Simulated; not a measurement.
The calculation used DFT PBE, scalar-relativistic, plane waves, PAW. All cells share a 420 eV cutoff and Γ-centred k meshes spaced at most about 0.3 Å⁻¹ (2π included). No spin polarisation in the final relaxations.

All energies are static (0 K, no zero-point motion). All come from trial cells, and lower structures may exist.

Question: Which of these relaxed structures of HfTi₂O₆ is the lowest in energy?
A.

Space group I4/mmm (No. 139). a = 3.484 Å, b = 3.484 Å, c = 14.786 Å, α = 90.00°, β = 90.00°, γ = 90.00°
```json
{"atom": "Hf", "site": "2b", "symmetry": "4/mmm", "x": "0.5000", "y": "0.5000", "z": "0.0000"}
{"atom": "Ti", "site": "4e", "symmetry": "4mm", "x": "0.5000", "y": "0.5000", "z": "0.3312"}
{"atom": "O", "site": "8g", "symmetry": "2mm.", "x": "0.0000", "y": "0.5000", "z": "0.4128"}
{"atom": "O", "site": "4d", "symmetry": "-4m2", "x": "0.5000", "y": "0.0000", "z": "0.2500"}
```

B.

Space group P-3m1 (No. 164). a = 3.513 Å, b = 3.513 Å, c = 8.396 Å, α = 90.00°, β = 90.00°, γ = 120.00°
```
atom  site  symmetry       x       y       z
  Hf    1a      -3m. 0.0000  0.0000  0.0000
  Ti    2d       3m. 0.6667  0.3333  0.3437
   O    2d       3m. 0.3333  0.6667  0.4203
   O    2c       3m. 0.0000  0.0000  0.7339
   O    2d       3m. 0.6667  0.3333  0.0921
```

Answer: B. It has Hf and Ti ordered on fluorite sites, space group P-3m1 (No. 164); the next, A, with Hf and Ti ordered on fluorite sites, space group I4/mmm (No. 139), lies 16 meV/atom higher. Counting O atoms around Hf and Ti (those within 1.25 times the shortest such distance or 1.15 times the sum of covalent radii), the lowest and the next both have Hf 8, Ti 8.

Spin–orbit coupling, which can matter for Hf, is left out. Cells relaxed within their symmetry can be saddle points. Some structure types and database cells were kept out of the candidates from the start, so a known form may be missing.

Cost: of two of the runs behind this (PBE cell relaxation; inputs of 9 atoms), the shorter took 1.9 min of wall time and the longer 7.6 min, on one thread of Intel Xeon at 2.5 GHz (Skylake/Cascade Lake). Launch command: `dft run input.yaml --threads 1 --pin off --max-ram 2560MiB --backend cpu --events-out ev --progress --plain --runs-dir out`. The hosts were shared, and the program was a development build.
